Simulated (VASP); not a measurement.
# CuO (F-43m) in VASP: further runs

One crystal, CuO, is run at these levels: PBE; tasks: core levels, phonons, elastic constants, Wannier functions by SCDM.

Program: VASP 6.6.1. These are calculated values, not measurements. Logs are shortened: lines on timing, memory, paths and dates and some standing lists are left out, and cuts for length are marked.

## (1) Starting point

The structure is cubic, space group F-43m (No. 216). Conventional cell: a = 4.655 Å, b = 4.655 Å, c = 4.655 Å, α = 90.00°, β = 90.00°, γ = 90.00°. Around Cu (site symmetry -43m) lie 4 O at 2.02 Å. Around O (site symmetry -43m) lie 4 Cu at 2.02 Å.

Measurements of this composition are mostly on another form, of space group No. 15.

## (2) Core levels, PBE

Contents of INCAR:

```
SYSTEM = CuO
ALGO     = Normal         ! electronic algorithm
EDIFF    = 1E-6           ! SCF threshold, eV
ENCUT    = 520            ! plane-wave cutoff, eV
GGA      = PE             ! functional
ICORELEVEL= 1            
ISIF     = 2              ! what is computed and relaxed
ISMEAR   = 0              ! smearing method
LASPH    = .TRUE.         ! aspherical terms in the spheres
LCHARG   = .FALSE.        ! write CHGCAR
LREAL    = .FALSE.        ! projectors in reciprocal space
LWAVE    = .FALSE.        ! write WAVECAR
NELM     = 80             ! most SCF steps
PREC     = Accurate       ! precision mode
SIGMA    = 0.02           ! smearing width, eV
```

Contents of KPOINTS:

```
k-points
0
G
  10 10 10
  0 0 0
```

Contents of POSCAR:

```
CuO
1.0
    0.0000000000      2.3272527300      2.3272527300
    2.3272527300      0.0000000000      2.3272527300
    2.3272527300      2.3272527300      0.0000000000
Cu O
1 1
Direct
    0.0000000000      0.0000000000      0.0000000000
    0.2500000000      0.2500000000      0.2500000000
```

Potentials or basis: VASP PAW PBE potentials, release 64 (Cu, O).

Started as:

```
$ cat potpaw_PBE.64/Cu/POTCAR potpaw_PBE.64/O/POTCAR > POTCAR
$ mpirun -np 1 vasp_std > vasp.out
```

OUTCAR:

```text
SYSTEM = CuO
   EDIFF = 1E-6
   ENCUT = 520
   GGA = PE
   ISIF = 2
   ISMEAR = 0
   LASPH = .TRUE.
   LREAL = .FALSE.
   NELM = 80
   PREC = Accurate

 ion  position               nearest neighbor table
   1  0.000  0.000  0.000-   2 2.02   2 2.02   2 2.02   2 2.02
   2  0.250  0.250  0.250-   1 2.02   1 2.02   1 2.02   1 2.02

  LATTYP: Found a face centered cubic cell.
 ALAT       =     4.6545054600

  Lattice vectors:

 A1 = (   0.0000000000,   2.3272527300,   2.3272527300)
 A2 = (   2.3272527300,   0.0000000000,   2.3272527300)
 A3 = (   2.3272527300,   2.3272527300,   0.0000000000)

Analysis of symmetry for initial positions (statically):
=====================================================================
 Subroutine PRICEL returns:
 Original cell was already a primitive cell.

 Routine SETGRP: Setting up the symmetry group for a
 face centered cubic supercell.

 Subroutine GETGRP returns: Found 24 space group operations
 (whereof 24 operations were pure point group operations)
 out of a pool of 48 trial point group operations.

The static configuration has the point symmetry T_d .

Analysis of symmetry for dynamics (positions and initial velocities):
=====================================================================
 Subroutine PRICEL returns:
 Original cell was already a primitive cell.

 Routine SETGRP: Setting up the symmetry group for a
 face centered cubic supercell.

 Subroutine GETGRP returns: Found 24 space group operations
 (whereof 24 operations were pure point group operations)
 out of a pool of 48 trial point group operations.

The dynamic configuration has the point symmetry T_d .

 Subroutine INISYM returns: Found 24 space group operations
 (whereof 24 operations are pure point group operations),
 and found     1 'primitive' translations

----------------------------------------------------------------------------------------

                                     Primitive cell

  volume of cell :      25.2093

  direct lattice vectors                    reciprocal lattice vectors
     0.000000000  2.327252730  2.327252730    -0.214845596  0.214845596  0.214845596
     2.327252730  0.000000000  2.327252730     0.214845596 -0.214845596  0.214845596
     2.327252730  2.327252730  0.000000000     0.214845596  0.214845596 -0.214845596

  length of vectors
     3.291232374  3.291232374  3.291232374     0.372123488  0.372123488  0.372123488

  position of ions in fractional coordinates (direct lattice)
     0.000000000  0.000000000  0.000000000
     0.250000000  0.250000000  0.250000000
[... 83 lines left out ...]
   ISIF   =      2    stress and relaxation
   ISYM   =      2    0-nonsym 1-usesym 2-fastsym
   POTIM  = 0.5000    time-step for ionic-motion
   TEBEG  =    0.0;   TEEND  =   0.0 temperature during run
   PSTRESS=    0.0 pullay stress
   NELECT =      17.0000    total number of electrons
   NUPDOWN=      -1.0000    fix difference up-down
   EMIN   =  10.00;   EMAX   =-10.00  energy-range for DOS
   EFERMI =   0.00;   METHOD = LEGACY
   ISMEAR =     0;   SIGMA  =   0.02  broadening in eV -4-tet -1-fermi 0-gaus
   EFERMI_NEDOS =   21; number of points for ismear=-14 and -15
   IALGO  =     38    algorithm
   IMIX   =      4    mixing-type and parameters
     AMIX     =   0.40;   BMIX     =  1.00
     AMIX_MAG =   1.60;   BMIX_MAG =  1.00
  volume/ion in A,a.u.               =      12.60        85.06
  Fermi-wavevector in a.u.,A,eV,Ry     =   1.435614  2.712916 28.041426  2.060987
  Thomas-Fermi vector in A             =   2.554893
   LORBIT       =      0    0 simple, 1 ext, 2 COOP (PROOUT), +10 PAW based schemes
   GGA     = PE    functional components
   LHFCALC =     F    Hartree Fock is set to
   AEXX    =    0.0000 exact exchange contribution
   IVDW    =     0    specifies the selected vdW correction
   LEPSILON=     F    determine dielectric tensor
   LRPA    =     F    only Hartree local field effects (RPA)
 non-spin polarized calculation
 Gauss-broadening in eV      SIGMA  =   0.02
  energy-cutoff  :      520.00
  volume of cell :       25.21
 maximum number of plane-waves:       700
   NGX = 13   NGY = 13   NGZ = 13

 number of electron      16.9999985 magnetization

 Free energy of the ion-electron system (eV)
  ---------------------------------------------------
  ext. energy  EPLUGINS =         0.00000000
  ---------------------------------------------------
  free energy    TOTEN  =        -9.49612595 eV

  energy without entropy =       -9.49521690  energy(sigma->0) =       -9.49567142

 the core state eigenenergies are
   1-  1s  -8844.7918  2s  -1057.0420  2p   -911.5027  3s   -108.9062  3p    -66.2749

   2-  1s   -503.0538

 E-fermi :   3.0486     XC(G=0): -10.5759

 val. band max:        3.0480331204   @ k =   0.3000   0.2000   0.1000
 cond. band min:       3.0596305815   @ k =   0.5000   0.0000   0.0000
 fundamental gap:      0.0115974611
 Fermi energy:         3.0486369668

 k-point     1 :       0.0000    0.0000    0.0000
  band No.  band energies     occupation
      1     -15.2068      2.00000
      2      -1.2921      2.00000
      3      -1.2921      2.00000
      4      -1.2921      2.00000
      5       1.2349      2.00000
      6       1.2349      2.00000
      7       3.7810      0.00000
      8       3.7811      0.00000
      9       3.7811      0.00000
     10       3.9611      0.00000
     11      16.9177      0.00000
     12      16.9177      0.00000
[... 271 lines left out ...]
 k-point    20 :      -0.4000    0.2000    0.0000
  band No.  band energies     occupation
      1     -14.6026      2.00000

------------------------ aborting loop because EDIFF is reached ----------------------------------------

  FORCE on cell =-STRESS in cart. coord.  units (eV):
  Direction    XX          YY          ZZ          XY          YZ          ZX
  --------------------------------------------------------------------------------------
  -------------------------------------------------------------------------------------
  Total       -1.4463518     -1.4463518     -1.4463518      0.0000000      0.0000000      0.0000000
  in kB      -91.9229372    -91.9229372    -91.9229372      0.0000000      0.0000000      0.0000000
  external PRESSURE =     -91.9229372 kB  Pullay stress =       0.0000000 kB

 VOLUME and BASIS-vectors are now :
 -----------------------------------------------------------------------------
  energy-cutoff  :      520.00
  volume of cell :       25.21
      direct lattice vectors                 reciprocal lattice vectors
     0.000000000  2.327252730  2.327252730    -0.214845596  0.214845596  0.214845596
     2.327252730  0.000000000  2.327252730     0.214845596 -0.214845596  0.214845596
     2.327252730  2.327252730  0.000000000     0.214845596  0.214845596 -0.214845596

 POSITION                                       TOTAL-FORCE (eV/Angst)
 -----------------------------------------------------------------------------------
      0.00000      0.00000      0.00000         0.000000      0.000000      0.000000
      1.16363      1.16363      1.16363        -0.000000     -0.000000     -0.000000
 -----------------------------------------------------------------------------------
    total drift:                               -0.000000     -0.000000     -0.000001

  FREE ENERGIE OF THE ION-ELECTRON SYSTEM (eV)
  ---------------------------------------------------
  free  energy   TOTEN  =        -9.4961259455 eV

  energy  without entropy=       -9.4952169014  energy(sigma->0) =       -9.49567142
```

OSZICAR:

```text
N       E                     dE             d eps       ncg     rms          rms(c)
DAV:   1     0.115533979054E+03    0.11553E+03   -0.85345E+03  1156   0.199E+03
DAV:   2    -0.966215031098E+00   -0.11650E+03   -0.10629E+03  1148   0.334E+02
DAV:   3    -0.123348015709E+02   -0.11369E+02   -0.10804E+02  1412   0.118E+02
DAV:   4    -0.125666331054E+02   -0.23183E+00   -0.23047E+00  1236   0.168E+01
DAV:   5    -0.125709692921E+02   -0.43362E-02   -0.43357E-02  1388   0.223E+00    0.120E+01
DAV:   6    -0.117051273770E+02    0.86584E+00   -0.30606E+01  1512   0.154E+02    0.108E+01
DAV:   7    -0.947391580428E+01    0.22312E+01   -0.89763E+00  1508   0.120E+02    0.159E+00
DAV:   8    -0.951623277539E+01   -0.42317E-01   -0.68361E-01  1144   0.849E+00    0.994E-01
DAV:   9    -0.950091449031E+01    0.15318E-01   -0.74687E-02  1916   0.709E+00    0.529E-01
DAV:  10    -0.949658333859E+01    0.43312E-02   -0.11287E-02  1736   0.240E+00    0.305E-01
DAV:  11    -0.949625175021E+01    0.33159E-03   -0.74392E-03  1708   0.117E+00    0.874E-02
DAV:  12    -0.949616439737E+01    0.87353E-04   -0.22484E-04  1260   0.205E-01    0.578E-02
DAV:  13    -0.949612720084E+01    0.37197E-04   -0.36331E-04  1732   0.296E-01    0.191E-02
DAV:  14    -0.949612815274E+01   -0.95190E-06   -0.16478E-05  1552   0.890E-02    0.158E-02
DAV:  15    -0.949612618863E+01    0.19641E-05   -0.54149E-06  1716   0.286E-02    0.462E-03
DAV:  16    -0.949612594554E+01    0.24309E-06   -0.85495E-07   664   0.161E-02
   1 F= -.94961259E+01 E0= -.94956714E+01  d E =-.909044E-03
```

stdout:

```text
POSCAR found type information on POSCAR CuO
 POSCAR found :  2 types and       2 ions
 scaLAPACK will be used
 LDA part: xc-table for (Slater+PW92), standard interpolation
 POSCAR, INCAR and KPOINTS ok, starting setup
 FFT: planning ... GRIDC
 FFT: planning ... GRID_SOFT
 FFT: planning ... GRID
 WAVECAR not read
 entering main loop
```

Wall time 16 s (1 thread of Intel Xeon Platinum 8259CL at 2.50GHz (Skylake/Cascade Lake), shared host); peak memory 0.14 GiB.

What came out:

```
Free energy            : -9.4961 eV
Pressure               : -9.2 GPa
Band gap on the k mesh : none (metal or under the smearing width)
```

Core levels (eV, on the scale of the bands):
| atom | levels |
| --- | --- |
| 1 Cu | 1s -8844.8, 2s -1057.0, 2p -911.5, 3s -108.9, 3p -66.3 |
| 2 O | 1s -503.1 |

Caveat: an odd number of electrons without spin polarisation forces a metal; a magnetic or distorted state may lie lower; the run has no spin polarisation; semilocal functionals often make such compounds metallic where correlation or magnetic order opens a gap, which also shifts bond lengths. With open d or f shells a metallic result of PBE can be an artefact of self-interaction; +U or a hybrid may open a gap.

## (3) Phonons, PBE

POSCAR is that of step 2.

Contents of INCAR.step1:

```
  ALGO = Normal
  EDIFF = 1E-8
  EDIFFG = -0.002
  ENCUT = 600
  GGA = PE
  IBRION = 2
  ISIF = 3
  ISMEAR = 0
  LASPH = T
  LCHARG = F
  LREAL = F
  LWAVE = F
  NELM = 60
  NSW = 40
  PREC = Accurate
  SIGMA = 0.02
```

Contents of INCAR.step2:

```
  ALGO = Normal
  EDIFF = 1E-8
  ENCUT = 600
  GGA = PE
  IBRION = 8
  ISIF = 2
  ISMEAR = 0
  LASPH = T
  LCHARG = F
  LREAL = F
  LWAVE = F
  NELM = 60
  NSW = 1
  PREC = Accurate
  SIGMA = 0.02
```

Contents of KPOINTS:

```
k-points
0
Gamma
  7 7 7
```

Potentials or basis: VASP PAW PBE potentials, release 64 (Cu, O).

Started as:

```
$ cat potpaw_PBE.64/Cu/POTCAR potpaw_PBE.64/O/POTCAR > POTCAR
$ cp INCAR.step1 INCAR
$ mpirun -np 1 vasp_std > vasp.out
$ cp CONTCAR POSCAR
$ cp INCAR.step2 INCAR
$ mpirun -np 1 vasp_std > vasp.out
```

OUTCAR:

```text
EDIFF = 1E-8
   ENCUT = 600
   GGA = PE
   IBRION = 8
   ISIF = 2
   ISMEAR = 0
   LASPH = T
   LREAL = F
   NELM = 60
   NSW = 1
   PREC = Accurate

 ion  position               nearest neighbor table
   1  0.000  0.000  0.000-   2 1.96   2 1.96   2 1.96   2 1.96
   2  0.250  0.250  0.250-   1 1.96   1 1.96   1 1.96   1 1.96

  LATTYP: Found a face centered cubic cell.
 ALAT       =     4.5279456893

  Lattice vectors:

 A1 = (   0.0000000000,   2.2639728446,   2.2639728446)
 A2 = (   2.2639728446,   0.0000000000,   2.2639728446)
[... 549 lines left out ...]
               1X          1Y          1Z          2X          2Y          2Z
  1X    -1.435712    0.000000    0.000000    1.435712    0.000000    0.000000
  1Y     0.000000   -1.435712    0.000000    0.000000    1.435712    0.000000
  1Z     0.000000    0.000000   -1.435712    0.000000    0.000000    1.435712
  2X     1.402292    0.000000    0.000000   -1.402292    0.000000    0.000000
  2Y     0.000000    1.402292    0.000000    0.000000   -1.402292    0.000000
  2Z     0.000000    0.000000    1.402292    0.000000    0.000000   -1.402292

 Eigenvectors and eigenvalues of the dynamical matrix
 ----------------------------------------------------

   1 f  =    5.190609 THz    32.613561 2PiTHz  173.140096 cm-1    21.466626 meV
             X         Y         Z           dx          dy          dz
      0.000000  0.000000  0.000000     0.000000    0.452732    0.000000
      1.131986  1.131986  1.131986     0.000000   -0.891647    0.000000
[... 21 lines left out ...]
   6 f/i=    0.024675 THz     0.155040 2PiTHz    0.823082 cm-1     0.102049 meV
             X         Y         Z           dx          dy          dz
      0.000000  0.000000  0.000000     0.000000    0.000000    0.891647
      1.131986  1.131986  1.131986     0.000000    0.000000    0.452732

--------------------------------------------------------------------------------------------------------

 ELASTIC MODULI CONTR FROM IONIC RELAXATION (kBar)
 Direction    XX          YY          ZZ          XY          YZ          ZX
 --------------------------------------------------------------------------------
 XX          -0.0000      0.0000      0.0000      0.0000     -0.0000     -0.0000
 YY           0.0000     -0.0000      0.0000      0.0000      0.0000      0.0000
 ZZ           0.0000      0.0000     -0.0000     -0.0000      0.0000     -0.0000
 XY           0.0000      0.0000     -0.0000   -471.6474      0.0000      0.0000
 YZ          -0.0000      0.0000      0.0000      0.0000   -471.6474     -0.0000
 ZX          -0.0000      0.0000     -0.0000      0.0000     -0.0000   -471.6474
 --------------------------------------------------------------------------------
```

OUTCAR.step1:

```text
EDIFF = 1E-8
   EDIFFG = -0.002
   ENCUT = 600
   GGA = PE
   IBRION = 2
   ISIF = 3
   ISMEAR = 0
   LASPH = T
   LREAL = F
   NELM = 60
   NSW = 40
   PREC = Accurate

[... 584 lines left out ...]
      1     -14.8891      2.00000
      2      -0.8921      2.00000
      3      -0.8921      2.00000
      4      -0.8921      2.00000
      5       1.9499      2.00000
      6       1.9499      2.00000
      7       4.7726      0.00000
      8       4.7726      0.00000
      9       4.7726      0.00000
     10       4.9616      0.00000
     11      18.3333      0.00000
     12      18.3333      0.00000
[... 312 lines left out ...]
  FREE ENERGIE OF THE ION-ELECTRON SYSTEM (eV)
  ---------------------------------------------------
  free  energy   TOTEN  =        -9.5613252193 eV

  energy  without entropy=       -9.5598920049  energy(sigma->0) =       -9.56060861

 reached required accuracy - stopping structural energy minimisation
```

It took 2.6 min on 1 thread of Intel Xeon Platinum 8259CL at 2.50GHz (Skylake/Cascade Lake), shared host; peak memory 0.2 GiB.

Results:

```
Relaxed volume                                          : 11.60 Å³/atom
Relaxed cell                                            : a = 3.202 Å, b = 3.202 Å, c = 3.202 Å, α = 60.00°, β = 60.00°, γ = 60.00°
Space group after relaxing (to 0.05 Å)                  : F-43m (No. 216)
Highest phonon frequency at Γ, LO-TO splitting left out : 173 cm⁻¹
```

The path:
```csv
step,energy change (eV),largest force (eV/Å),pressure (GPa),volume (Å³)
1,0.0000,0.0000,-9.29,25.21
2,-0.0562,0.0000,3.61,22.64
3,-0.0625,0.0000,0.02,23.21
```

Final structure:
```yaml
crystal:
  lattice:
    - [0.00000, 2.26397, 2.26397]
    - [2.26397, 0.00000, 2.26397]
    - [2.26397, 2.26397, 0.00000]
  atoms:
    - { symbol: Cu, position: [0.00000, 0.00000, 0.00000] }
    - { symbol: O, position: [0.25000, 0.25000, 0.25000] }
```

Phonon frequencies in cm⁻¹ (negative: imaginary):
| q point | frequencies |
| --- | --- |
| (0.000, 0.000, 0.000) | -1 -1 -1 173 173 173 |

Caveat: the run has no spin polarisation.

## (4) Elastic constants, PBE

POSCAR is that of step 3.

Contents of INCAR.step1:

```
PREC     = Accurate       # precision mode
ENCUT    = 600            # plane-wave cutoff, eV
EDIFF    = 1E-8           # SCF threshold, eV
ISMEAR   = 0              # smearing method
SIGMA    = 0.02           # smearing width, eV
LREAL    = False          # projectors in reciprocal space
LASPH    = True           # aspherical terms in the spheres
NELM     = 60             # most SCF steps
ALGO     = Normal         # electronic algorithm
ISIF     = 3              # what is computed and relaxed
LWAVE    = False          # write WAVECAR
LCHARG   = False          # write CHGCAR
GGA      = PE             # functional
IBRION   = 2              # ionic algorithm
NSW      = 40             # ionic steps
EDIFFG   = -0.002         # ionic threshold
```

Contents of INCAR.step2:

```
PREC     = Accurate       # precision mode
ENCUT    = 600            # plane-wave cutoff, eV
EDIFF    = 1E-8           # SCF threshold, eV
ISMEAR   = 0              # smearing method
SIGMA    = 0.02           # smearing width, eV
LREAL    = False          # projectors in reciprocal space
LASPH    = True           # aspherical terms in the spheres
NELM     = 60             # most SCF steps
ALGO     = Normal         # electronic algorithm
ISIF     = 3              # what is computed and relaxed
LWAVE    = False          # write WAVECAR
LCHARG   = False          # write CHGCAR
GGA      = PE             # functional
IBRION   = 6              # ionic algorithm
NFREE    = 2            
POTIM    = 0.015          # step
NSW      = 1              # ionic steps
```

Contents of KPOINTS:

```
Automatic mesh
0
Gamma
  7 7 7
```

Started as:

```
$ cat potpaw_PBE.64/Cu/POTCAR potpaw_PBE.64/O/POTCAR > POTCAR
$ cp INCAR.step1 INCAR
$ mpirun -np 1 vasp_std > vasp.out
$ cp CONTCAR POSCAR
$ cp INCAR.step2 INCAR
$ mpirun -np 1 vasp_std > vasp.out
```

Wall time 7.4 min (1 thread of Intel Xeon Platinum 8259CL at 2.50GHz (Skylake/Cascade Lake), shared host); peak memory 0.21 GiB.

The run converged. Its results:

```
Relaxed volume                                          : 11.60 Å³/atom
Relaxed cell                                            : a = 3.202 Å, b = 3.202 Å, c = 3.202 Å, α = 60.00°, β = 60.00°, γ = 60.00°
Space group after relaxing (to 0.05 Å)                  : F-43m (No. 216)
Elastic constants C11, C12, C44                         : 145, 130, 33 GPa
Voigt bulk modulus                                      : 135 GPa
Highest phonon frequency at Γ, LO-TO splitting left out : 258 cm⁻¹
```

Step by step:
| step | energy change (eV) | largest force (eV/Å) | pressure (GPa) | volume (Å³) |
| --- | --- | --- | --- | --- |
| 1 | 0.0000 | 0.0000 | -9.29 | 25.21 |
| 2 | -0.0562 | 0.0000 | 3.61 | 22.64 |
| 3 | -0.0625 | 0.0000 | 0.02 | 23.21 |

Final structure:
```
Cu O
1.0
     0.00000    2.26397    2.26397
     2.26397    0.00000    2.26397
     2.26397    2.26397    0.00000
Cu O
1 1
Direct
  0.00000 0.00000 0.00000
  0.25000 0.25000 0.25000
```

Phonon frequencies in cm⁻¹ (negative: imaginary):
```
              q point        frequencies
(0.000, 0.000, 0.000)  0 0 0 258 258 258
```

Elastic tensor in Voigt notation (GPa, in the Cartesian axes of the cell as first typed):
```
145 130 130   0   0   0
130 145 130   0   0   0
130 130 145   0   0   0
  0   0   0  33   0   0
  0   0   0   0  33   0
  0   0   0   0   0  33
```

Clamped-ion elastic tensor (GPa):
```
145 130 130   0   0   0
130 145 130   0   0   0
130 130 145   0   0   0
  0   0   0  64   0   0
  0   0   0   0  64   0
  0   0   0   0   0  64
```

Caveat: the run has no spin polarisation.

(Part 1 of 2 ends here.)
